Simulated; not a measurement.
# Two states of FeClO

```
Fe Cl O
1.0
     3.85139   -0.01639   -0.11990
    -0.03344    7.69648   -0.23716
    -0.10551   -0.10231    3.38354
Fe Cl O
2 2 2
Cartesian
  3.6949 0.8016 1.5763
  1.8602 6.6698 3.1001
  0.1340 2.2667 0.1391
  1.8771 5.3343 1.3650
  -0.0598 6.7743 3.0758
  1.9337 0.6817 1.5587
```

Level: LDA, with U_eff = 1.31 eV on Fe d, V = 0.52 eV between Fe d and Cl p within 2.576 Å (all-electron-ortho-atomic projectors); 420 eV; 5×3×5 (shifted by 0.5, 0, 0 steps) mesh; fermi-dirac occupations (width 0.1 eV); the program, fixed geometry.

State A: Fe1 down, Fe2 up (collinear spin). State B: Fe1 up, Fe2 up (collinear spin).

Task: Which state is lower, and how do they differ?

Result: State A is lower by 4.1 meV an atom at zero smearing; in free energy at this smearing B lies +5.7 meV an atom from A. So small a gap isn't resolved on this mesh where a state is a metal.

| state | free energy (meV/atom) | largest moment in a small sphere (μB) | net moment (μB/cell) | gap on mesh (eV) | pressure (GPa) | largest force (eV/Å) |
| --- | --- | --- | --- | --- | --- | --- |
| A | 0.0 | 3.02 | 0.13 | metal | -3.4 | 1.77 |
| B | 5.7 | 3.09 | 8.15 | metal | -2.8 | 2.12 |

Origin: a strained cell with displaced atoms, so it need not be a known compound. Caveats: another magnetic order, which this cell may not hold, can open a gap; the k mesh is coarse if the cell is a metal; atoms or cell far from equilibrium.

Run times: of two timed runs behind this (inputs of 6 atoms), the shorter needed 68 s of wall time and the longer 1.7 min, on one thread (processor not recorded). The program was a development build.
